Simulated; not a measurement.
# O-17 nuclear quadrupole resonance in SiO₂

Cell: a diffraction structure from the COD whose atoms were relaxed with PBE, the cell held.

Space group P3_221 (No. 154); a = 4.9164, c = 5.4084 Å, γ = 120.00°.

| site | Wyckoff | site symmetry | x | y | z |
| --- | --- | --- | --- | --- | --- |
| Si | 3a | .2. | 0.4659 | 0.0000 | 0.6667 |
| O | 6c | 1 | 0.4102 | 0.2742 | 0.7794 |

One atom of each set is listed.

Level of theory: DFT, LDA, plane waves and PAW, scalar-relativistic, 420 eV cutoff, Γ-centred 7×7×6 k-points, Fermi–Dirac smearing 0.02 eV.

O-17: I = 5/2, Q = -25.58 mb (year-2017 value). Static lattice, zero field.

(1) Predict the zero-field O-17 lines of each site.

## Answers

(1) For I = 5/2 and η = 0 the lines are 3|C_Q|/20 and twice that; η pulls their ratio below 2.

| site | atoms | V_zz (10²¹ V/m²) | C_Q (MHz) | η | line frequencies (MHz) |
| --- | --- | --- | --- | --- | --- |
| O | 6 | 9.09 | -5.62 | 0.24 | 0.896, 1.67 |

At O V_zz runs parallel to the line that joins its two neighbours (within 1°).

At this cell the LDA pressure is -5 GPa, so with LDA the cell would shrink if it were relaxed. The largest force is 0.3 eV/Å, so the atoms aren't at the calculated equilibrium and relaxing them would move these values.

Cost: the run behind this (9 atoms in its input) took 5.8 s on 4 threads of Intel Xeon Platinum 8259CL (Skylake/Cascade Lake), with a peak memory of 0.51 GiB. Command: `dft run input.yaml --threads 4 --pin off --max-ram 8192MiB --backend cpu --events-out ev --progress --plain --runs-dir out`. The host was shared, and the program was a development build.
